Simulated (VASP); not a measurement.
**VASP inputs for GaSb (wurtzite)**

INCAR

```
NSW = 0
SIGMA = 0.02
ENCUT = 520
PREC = Accurate
LASPH = .TRUE.
IBRION = -1
LCHARG = .TRUE.
EDIFF = 1E-7
LELF = .TRUE.
GGA = PE
LREAL = .FALSE.
ISMEAR = -1
ISIF = 2
LWAVE = .FALSE.
NBANDS = 26
NELM = 120
```

KPOINTS

```
KPOINTS created by Atomic Simulation Environment
0
Gamma
12 12 4
0 0 0
```

KPOINTS_OPT

```
special points
7
Reciprocal
0.0000000000 0.0000000000 0.0000000000 1
0.5000000000 0.0000000000 0.0000000000 1
0.3333333333 0.3333333333 0.0000000000 1
0.0000000000 0.0000000000 0.5000000000 1
0.5000000000 0.0000000000 0.5000000000 1
0.3333333333 0.3333333333 0.5000000000 1
0.0000000000 0.0000000000 -0.0041500000 1
```

POSCAR

```
Ga Sb
 1.0000000000000000
     4.3236387970163062    0.0000000000284709    0.0000000000000000
    -2.1618193985328098    3.7443810349898761    0.0000000000000000
     0.0000000000000000    0.0000000000000000    7.1199593285806442
 Ga  Sb
   2   2
Cartesian
 -0.0000000000164377  2.4962540233360748  0.0032049819832844
  2.1618193984999343  1.2481270116822725  3.5631846462736063
 -0.0000000000164377  2.4962540233360748  2.6667797662344572
  2.1618193984999343  1.2481270116822725  6.2267594305247806
```

VASP ran with the recommended PBE PAW datasets (36 valence electrons in the cell).

Problem. Predict the results.

Solution. gap between bands v and c 0.00 eV; least direct gap 0.00 eV; pressure 2.0 GPa.

Band v is the last that the valence electrons fill when counted band by band, and c is the next. Levels in eV from the top of v:

| point | v−1 | v | c | c+1 |
| --- | --- | --- | --- | --- |
| Γ | 0.00 | 0.00 | 0.00 | 0.11 |
| M | -2.34 | -1.24 | 0.79 | 1.62 |
| K | -2.93 | -2.71 | 1.75 | 3.91 |
| A | -0.75 | -0.75 | 0.77 | 0.77 |
| L | -2.06 | -2.06 | 0.73 | 0.73 |
| H | -1.73 | -1.73 | 1.38 | 1.38 |

Timing: a run of the PBE single point behind this (4 atoms in its input) took 2.2 min on one MPI rank of Intel Xeon Platinum 8488C. Command: `mpirun -np 1 vasp_std`. The host was shared with other jobs, which can slow a run.
